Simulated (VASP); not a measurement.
# Settings for NaCl: self-consistent run

NaCl, Pm-3m (no. 221), 2 atoms in the cell. RevPBE; PAW potentials Cl, Na_pv (PBE set). VASP 6.6.1.

Wanted: energy within 0.2 meV/atom; levels at the zone centre within 0.003 eV.

What the run is for: comparing ways to start.

Levels at the zone centre: counted from the valence top at that point.

POSCAR:
```
NaCl
1.0
    3.5021900000      0.0000000000      0.0000000000
    0.0000000000      3.5021900000      0.0000000000
    0.0000000000      0.0000000000      3.5021900000
Cl Na
1 1
Direct
    0.5000000000      0.5000000000      0.5000000000
    0.0000000000      0.0000000000      0.0000000000
```

## How the run starts

| How the run starts | Energy less reference (meV/atom) | Levels at the zone centre, largest deviation (eV) | Time (s) |
|---|---|---|---|
| from scratch: 12 SCF iterations | 0.00 | 0.0000 | 8.9 |
| density of a coarse mesh (ICHARG 1): 13 + 9 SCF iterations (time of both runs) | 0.00 | 0.0008 | 8.6 |
| orbitals of a lower cutoff (ISTART 1): 13 + 6 SCF iterations (time of both runs) | 0.00 | 0.0005 | 10 |
| orbitals of a loose run: 9 + 3 SCF iterations (time of both runs) | 0.00 | 0.0005 | 5.7 |

Chosen: from scratch: 12 SCF iterations; orbitals of a loose run: 9 + 3 SCF iterations (time of both runs) would be accurate enough too and is faster here.

The chosen settings are those of the reference run.

Values of the reference run: Levels at the zone centre: 0, 0, 4.721 eV from the valence top at Gamma.

## The input

INCAR:
```
SYSTEM = NaCl
  GGA = RE
  ISMEAR = 0
  SIGMA = 0.03
  LWAVE = .FALSE.
  LCHARG = .FALSE.
  ISIF = 2
  PREC = Accurate
  LASPH = .TRUE.
  LREAL = .FALSE.
  ALGO = Normal
  EDIFF = 1E-6
  NELM = 120
  GGA_COMPAT = .FALSE.
  ENCUT = 400
  EFERMI = MIDGAP
```

KPOINTS:
```
k-points
0
Gamma
  7 7 7
```

Commands:
```
cat potpaw_PBE.64/Cl/POTCAR potpaw_PBE.64/Na_pv/POTCAR > POTCAR
mpirun -np 1 vasp_std > vasp.out
```

Limits: this is another structure than the stable one of the compound.

The chosen input took VASP 6.6.1 8.9 s on 1 core (AMD EPYC 7R43 (Zen 3)), a shared host.

## An input that fails: restart asked without its files

VASP's message: ERROR: charge density could not be read from file CHGCAR for ICHARG>10.

Changes against the starting input:
```
- NELM = 120
+ NELM = 60
+ ICHARG = 11
```
